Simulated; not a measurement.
# LaVO3 in the perovskite structure: one cell, several electronic states

All numbers are calculated (PBEsol+U, U_eff = 4.0 eV (Dudarev form) on V d, fully localised double counting, scalar-relativistic datasets, 420 eV, PAW set soft_2 (made for PBE), 5×5×5 mesh, Gaussian smearing of 0.05 eV) with a plane-wave PAW code.

```
La V O
1.0
     3.91000    0.00000    0.00000
     0.00000    3.91000    0.00000
     0.00000    0.00000    3.91000
La V O
1 1 3
Direct
  0.00000 0.00000 0.00000
  0.50000 0.50000 0.50000
  0.00000 0.50000 0.50000
  0.50000 0.50000 0.00000
  0.50000 0.00000 0.50000
```

The cell is an idealised prototype at the compound's measured volume; the real structure may be a distorted variant.

Cell and atoms stay fixed, and the cell was started in 11 ways, without spin–orbit coupling. The starts were built for 2 d electrons on V, a formal count that the converged states needn't keep. Starting moments of the plain starts: V2 2.00 μB (atoms counted from 1).

Energies count from the lowest free state found; constrained states (a lock kept on the moments, or spin off) can lie above or below free ones. A natural orbital (eigenvector of a shell's occupation matrix) is counted as filled above 0.75 (0.9 in a metal) and as partly filled from 0.35 up to that; ↑ and ↓ are the spin channels.

| state | reached from | ΔE (meV/atom) | gap (eV) | P (GPa) | cell spin moment (μB) | site spin moments (μB) | shell filling | Hubbard energy (eV/cell) | flags |
| --- | --- | --- | --- | --- | --- | --- | --- | --- | --- |
| 1 | ferromagnetic start, free, default search | 0.0 | 0.33 | -0.3 | 2.00 | V 1.46 | V 2↑ 0↓, 3.31 e | 2.28 | – |
| 2 | ferromagnetic start, free, natural orbitals of the symmetric run filled by rank | 12.3 | 0.28 | -0.2 | 2.00 | V 1.46 | V 2↑ 0↓, 3.30 e | 2.26 | – |
| 3 | site moments held at V2 1.53 μB (constrained) | 15.7 | 0.23 | – | 2.00 | V 1.53 | V 2↑ 0↓, 3.30 e | 2.22 | – |
| 4 | site moments held at V2 1.17 μB (constrained) | 53.3 | metal | – | 1.90 | V 1.18; O 0.06, 0.08 | V 2↑ 0↓, 3.34 e (4 more orbitals hold 0.2 to 0.35 each) | 2.52 | lock stalled near its target |
| 5 | total moment locked, 2.20 μB per cell (constrained) | 70.1 | metal | 0.4 | 2.20 | V 1.51; O 0.08 | V 2↑ 0↓, 3.34 e (5 more orbitals hold 0.2 to 0.35 each) | 2.33 | – |
| 6 | total moment held at first, then free, 1.00 μB per cell; ferromagnetic start, free, symmetry kept, no search | 73.1 | metal | -3.0 | 2.00 | V 1.49 | V 0↑(+3 partly) 0↓, 3.39 e (4 more orbitals hold 0.2 to 0.35 each) | 3.08 | – |
| 7 | total moment locked, 1.50 μB per cell (constrained) | 81.4 | metal | -2.6 | 1.50 | V 1.16 | V 0↑(+2 partly) 0↓, 3.34 e (5 more orbitals hold 0.2 to 0.35 each) | 2.79 | – |
| 8 | total moment locked, 0.50 μB per cell (constrained) | 273.9 | metal | -8.9 | 0.50 | V 0.48 | V 0↑(+3 partly) 0↓, 3.44 e (7 more orbitals hold 0.2 to 0.35 each) | 4.26 | – |
| 9 | total moment locked at zero, no site moments, 0.00 μB per cell (constrained) | 282.0 | metal | -9.7 | 0.00 | under 0.05 | V 0↑(+3 partly) 0↓(+3 partly), 3.46 e (4 more orbitals hold 0.2 to 0.35 each) | 4.38 | – |
| 10 | no spin polarisation | 282.0 | metal | -9.7 | 0.00 | under 0.05 | V 0 filled, 3 partly in each spin, 3.46 e | 4.38 | – |

The lowest free state (state 1) has 2 d electrons in filled orbitals, 2 of them unpaired, the high-spin filling, a gap of 0.33 eV and a whole-number cell moment of 2 μB, as a collinear insulator must have. Its natural occupations are V2 spin up: 0.14 0.25 0.25 0.97 0.97; V2 spin down: 0.08 0.08 0.10 0.22 0.22. Since all bands are wholly filled or empty, the fractional occupations (0.08, 0.10, 0.14, 0.22, 0.25) come from mixing of the shell with the neighbours' orbitals (covalency), not from partly filled bands. The Hubbard potential on a natural orbital is U(½ − λ), so on V2 an orbital at λ = 0.97 is pushed 2.9 eV below one at λ = 0.25 of the same spin (U × 0.72). The gap is 0.33 eV; it is smaller, since bands have width and a band edge can belong to other orbitals than these. The crystal field splits d orbitals too, which this count leaves out.

State 2 lies 12.3 meV/atom higher, or 0.062 eV per cell. It has 2 d electrons in filled orbitals, 2 of them unpaired, the high-spin filling, a gap of 0.28 eV; natural occupations V2 spin up: 0.13 0.25 0.26 0.98 0.98; V2 spin down: 0.09 0.09 0.10 0.22 0.23. Both fill the same number of orbitals in each spin, so they differ in which orbitals are filled. With J = 0 the Hubbard energy is (U/2) Σ λ(1 − λ), a penalty on fractional natural occupations. The sums Σ λ(1 − λ) over the cell's shells are 1.14 for state 1 and 1.13 for state 2, which at U/2 = 2.00 eV give 2.278 and 2.256 eV per cell. Of the difference of 0.062 eV per cell, the Hubbard term gives -0.021 eV and all other terms 0.083 eV, so the other terms decide the order against the Hubbard term. The other terms are taken on each state's own density, so they aren't the result of a run without U.

State 6 lies 73.1 meV/atom higher, or 0.37 eV per cell. It has no gap on the mesh (a metal), yet a whole-number cell moment of 2 μB, as a half-metal would have; natural occupations V2 spin up: 0.25 0.25 0.73 0.73 0.73; V2 spin down: 0.08 0.08 0.08 0.22 0.22. State 6 spreads its shell electrons over partly filled bands where state 1 fills whole orbitals. Its Hubbard energy is 3.08 eV per cell, against 2.28 eV in state 1. Of the difference of 0.37 eV per cell, the Hubbard term gives 0.80 eV and all other terms -0.43 eV, so the Hubbard term alone decides the order: the other terms favour state 6.

The run from atoms that was held to its symmetry (48 operations, no search for lower states) ended 73.1 meV/atom above the lowest state, which was reached only by runs with 12 or fewer.

With one V ion in the cell, V moments can't oppose each other.

The lowest state found needn't be the ground state of this level of theory. For metallic states the mesh is coarse, so energy differences carry some meV/atom. Spin–orbit coupling is left out. U wasn't fitted or computed for this material, so the results show what this U gives and needn't match the real solid. Stress under a held lock on site moments or directions isn't converged. A gap on the mesh alone may shrink between mesh points. Site moments are integrated in small spheres and here fall short of the shell's N↑ − N↓.

Run times: 11 timed runs behind this (inputs of 5 atoms) took 1.2 to 15 s of wall time each (median 2.8 s), on 4 threads of Arm Neoverse V2. Launch command: `dft run input.yaml --threads 4 --pin off --max-ram 6144MiB --backend cpu --events-out ev --progress --plain --runs-dir out`. The hosts were shared, and the program was a development build.
